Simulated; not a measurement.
# Competing defect configurations in β-Si3N4, charge +2

Calculated with an electronic-structure code (density functional theory, PAW, plane waves); no spin–orbit coupling unless a column names it. Supercell Si18N23, charge +2, a = 7.625 Å, b = 7.625 Å, c = 8.731 Å, α = 90.00°, β = 90.00°, γ = 120.00°, the single k point (¼, ¼, ¼) without its symmetry partners. All starts hold the same atoms, so total energies compare directly. Each was relaxed with PBEsol in a fixed cell.

Starts (places in fractions of the cell):
- start 1: a N vacancy at (0.333, 0.667, 0.417)
- start 2: a N vacancy at (0.700, 0.670, 0.417)

Question: Which start is likely to end lowest, and by about how much?

Answer: PBEsol: start 1, by 0.11 eV over the next.

```csv
start,PBEsol energy above the lowest (eV),moment (μB; PBEsol),nearest atoms at the end (Å)
start 1,0.00,1.0,"Si 1.94, Si 1.98, Si 1.99, N 2.75"
start 2,0.11,1.0,"Si 1.81, Si 1.81, Si 2.58, N 2.76"
```

By PBEsol the Boltzmann weight of the second against the lowest is about 0.3 at 1000 K, before site counts and vibrations.

Nearest atoms count from the first placed atom, else from the first vacant site. Each end is a point of small forces, not tested as a minimum, and a lower structure may exist that no start reached.

Of two of the runs behind this (PBEsol relaxation; inputs of 41 atoms), the shorter took 36 s of wall time and the longer 58 s, on 2 to 7 threads of AMD EPYC 7R13 (where recorded), plus one NVIDIA H100 GPU for one of the runs. Some hosts were shared, so the times are rough. The program was a development build.
